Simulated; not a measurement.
# EuAg, a known structure type with other elements, at an estimated volume

```xyz
8
Lattice="7.2525 0.0000 0.0000 0.0000 4.2115 0.0000 0.0000 0.0000 7.4773" Properties=species:S:1:pos:R:3 pbc="T T T"
Eu    0.6131    3.1476    7.3850
Eu    4.2394    1.0639    7.3850
Eu    6.6394    1.0639    3.6463
Eu    3.0131    3.1476    3.6463
Ag    1.8062    1.0438    5.5174
Ag    5.4324    3.1677    5.5174
Ag    5.4463    3.1677    1.7787
Ag    1.8201    1.0438    1.7787
```

Method: r2SCAN, no spin polarisation; PAW, plane waves to 500 eV, 3×4×3 (shifted by 0, 0.5, 0.5 steps) mesh, gaussian occupations (width 0.0908 eV), atoms fixed.

**Forces.** Nearly at rest: the largest force is 0.024 eV/Å.
**At the Fermi level.** It is a metal on this mesh, though the bands barely overlap, with about 21 states/eV a cell as the mean within 0.25 eV of the Fermi level, mostly Eu f (69 %) and Eu d (20 %).
**Charges.** Bader charges in e: Eu +1.37, Ag -1.37. In the mean Eu gives up most and Ag takes most.
**Stress.** The pressure is 1.2 GPa (compression positive), so with the atoms held at these fractions the cell would first expand. The principal stresses -0.3, 1.7, 2.1 GPa differ, so its shape would change too.
**Contacts.** Eu–Ag at 3.06 Å: least valence density 0.17 e/Å³ and ELF 0.14 there. These are pseudo-fields; inside the PAW spheres they differ from the all-electron ones.

Origin: a known structure type with other elements, at an estimated volume, so it need not be a known compound. Caveats: no spin polarisation, so a magnetic state may lie lower; open f shell without moments; the k mesh is coarse if the cell is a metal.

Timing: the run behind this (8 atoms in its input) took 5.8 min on one thread (processor not recorded). The program was a development build.
